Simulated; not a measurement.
**Energy ranking of HfSc2O3 structures**

Level of theory: DFT PBE, scalar-relativistic, plane waves, PAW. Settings: cutoff 420 eV, Γ-centred meshes spaced at most about 0.3 Å⁻¹, and about 0.25 Å⁻¹ or finer for metals (2π included), Gaussian smearing. No spin polarisation.

The zero of energy is the elements' standard structures at the same level (O₂ as a molecule); no fitted shifts are applied.

All energies are static (0 K, no zero-point motion). Only the structures computed here compete, so a lower one can exist. These runs have no spin–orbit coupling, which can matter for Hf.

Invented guesses were relaxed alike, and ends that match in structure were merged. ΔE counts from the first row. Coordination counts O atoms around Hf and Sc (those within 1.25 times the shortest such distance or 1.15 times the sum of covalent radii, 1.27 where that leaves under three; a plus sign parts nearer from farther groups; the shortest distance is added where it exceeds 1.18 times the sum of covalent radii). The ends were matched against large subsets of the Crystallography Open Database and the Materials Project, so a missing match doesn't prove that a structure is unreported.

```tsv
#	reached from	type and space group	atoms	Å³/atom	coordination	ΔE (meV/atom)	gap on mesh (eV)	in databases
1	random cell	P6/mmm (No. 191)	6	12.2	Hf 6, Sc 6	0	0.00	no match
2	Mg2ZnO3 type (P-3m1)	P-3m1 (No. 164)	6	11.5	Hf 6, Sc 6	33	0.00	no match
3	Ti2CuSb3 type (P-4m2)	P-4m2 (No. 115)	6	13.8	Hf 4, Sc 5	110	0.00	no match
4	PrAl3Ni2 type (P6/mmm)	P6/mmm (No. 191)	6	13.3	Hf 12 from 3.2 Å, Sc 6	556	0.00	no match
5	random cell	P6/mmm (No. 191)	6	12.7	Hf 2+6, Sc 2+3	939	0.00	no match
```

The lowest: Space group P6/mmm (No. 191), hexagonal, a = 5.230 Å, c = 3.085 Å. Around Hf lie 6 O at 2.61 Å, 2 Hf at 3.08 Å and 12 Sc at 3.39 Å; Sc is surrounded by 6 O at 2.16 Å, 5 Sc at 3.02–3.08 Å and 6 Hf at 3.39 Å; O is surrounded by 4 Sc at 2.16 Å, 4 O at 2.61 Å and 2 Hf at 2.61 Å. Its energy over the elements is −2.63 eV/atom. It lies below the elements, which doesn't yet make it stable against other compounds or structures. An observed structure of this formula, if there is one, may be missing.

```cif
data_structure
_symmetry_space_group_name_H-M 'P 1'
_symmetry_Int_Tables_number 1
_cell_length_a 5.2295
_cell_length_b 5.2295
_cell_length_c 3.0848
_cell_angle_alpha 90.000
_cell_angle_beta 90.000
_cell_angle_gamma 120.000
_cell_volume 73.06
loop_
_atom_site_label
_atom_site_type_symbol
_atom_site_fract_x
_atom_site_fract_y
_atom_site_fract_z
_atom_site_occupancy
Hf1 Hf 0.00000 0.00000 0.50000 1
Sc1 Sc 0.33333 0.66667 0.00000 1
Sc2 Sc 0.66667 0.33333 0.00000 1
O1 O 0.50000 0.00000 0.50000 1
O2 O 0.00000 0.50000 0.50000 1
O3 O 0.50000 0.50000 0.50000 1
```

The second: Space group P-3m1 (No. 164), trigonal, a = 3.098 Å, c = 8.276 Å. Around Hf lie 6 O at 2.37 Å, 6 Hf at 3.10 Å and 6 Sc at 3.35 Å; Sc is surrounded by 6 O at 2.20–2.21 Å, 9 Sc at 3.10–3.16 Å and 3 Hf at 3.35 Å; O on a site of symmetry 3m has 3 Sc at 2.20 Å and 3 Hf at 2.37 Å; O on a site of symmetry -3m is surrounded by 6 Sc at 2.21 Å. Counting O atoms around Hf and Sc, the first and the second both have Hf 6, Sc 6. Cells relaxed within their symmetry can be saddle points. Some candidate types were left out of the draw beforehand, so a known form may be missing.
